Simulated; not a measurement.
Computed with DFT PBE, scalar-relativistic, plane waves, PAW, and for the lanthanide a 4f-in-core norm-conserving potential. All cells share a 690 eV cutoff and Γ-centred k meshes spaced about 0.3 Å⁻¹ or finer (0.25 for metals, 2π included). No spin polarisation in the final relaxations.

These are static total energies at zero pressure. All come from trial cells, and lower structures may exist.

Question: These unrelaxed guesses for TbW are each relaxed within their symmetry. Order them by the energy at which they end, lowest first.
A.

```cif
data_structure
_symmetry_space_group_name_H-M 'Cmcm'
_symmetry_Int_Tables_number 63
_cell_length_a 4.7105
_cell_length_b 11.0565
_cell_length_c 4.0388
_cell_angle_alpha 90.000
_cell_angle_beta 90.000
_cell_angle_gamma 90.000
_cell_volume 210.35
loop_
_atom_site_label
_atom_site_type_symbol
_atom_site_symmetry_multiplicity
_atom_site_Wyckoff_symbol
_atom_site_fract_x
_atom_site_fract_y
_atom_site_fract_z
_atom_site_occupancy
Tb1 Tb 4 c 0.00000 0.36149 0.75000 1
W1 W 4 c 0.00000 0.06845 0.75000 1
```

B.

```cif
data_structure
_symmetry_space_group_name_H-M 'Cmmm'
_symmetry_Int_Tables_number 65
_cell_length_a 6.6499
_cell_length_b 7.7813
_cell_length_c 3.2605
_cell_angle_alpha 90.000
_cell_angle_beta 90.000
_cell_angle_gamma 90.000
_cell_volume 168.71
loop_
_atom_site_label
_atom_site_type_symbol
_atom_site_symmetry_multiplicity
_atom_site_Wyckoff_symbol
_atom_site_fract_x
_atom_site_fract_y
_atom_site_fract_z
_atom_site_occupancy
Tb1 Tb 4 g 0.29704 0.00000 0.00000 1
W1 W 4 j 0.50000 0.28346 0.50000 1
```

C.

```cif
data_structure
_symmetry_space_group_name_H-M 'R-3m:H'
_symmetry_Int_Tables_number 166
_cell_length_a 5.8111
_cell_length_b 5.8111
_cell_length_c 14.0781
_cell_angle_alpha 90.000
_cell_angle_beta 90.000
_cell_angle_gamma 120.000
_cell_volume 411.71
loop_
_atom_site_label
_atom_site_type_symbol
_atom_site_symmetry_multiplicity
_atom_site_Wyckoff_symbol
_atom_site_fract_x
_atom_site_fract_y
_atom_site_fract_z
_atom_site_occupancy
Tb1 Tb 3 a 0.00000 0.00000 0.00000 1
Tb2 Tb 6 c 0.33333 0.66667 0.28610 1
W1 W 9 d 0.33333 0.16667 0.16667 1
```

Answer: C (ends in R-3m, 0 meV/atom), A (ends in Cmcm, CrB type, 51 meV/atom), B (ends in Cmmm, 153 meV/atom). Even the lowest end lies +0.42 eV/atom against the elements.

Spin–orbit coupling, which can matter for W, is left out. With atoms moved at random, R-3m came back. Without a clear test, and held by symmetry: Cmcm and Cmmm. Some structure types and database cells were kept out of the candidates from the start, so a known form may be missing.

The lanthanide is trivalent by construction, without f bands, f moments or other valences. The reference runs of the other elements, and any phases without the lanthanide, used 420 eV, which shifts energies against them by under 10 meV/atom. The lanthanide's reference is the lowest of its hcp, dhcp and fcc cells.

Timing: 6 of the runs behind this (PBE cell relaxation; inputs of 4 to 6 atoms) needed 28 s to 1.9 min of wall time each (median 63 s), on one thread of Intel Xeon 6975P-C (Granite Rapids). Launch command: `dft run input.yaml --threads 1 --pin off --max-ram 2816MiB --backend cpu --events-out ev --progress --plain --runs-dir out`. The hosts were shared with other jobs. The program was a development build.
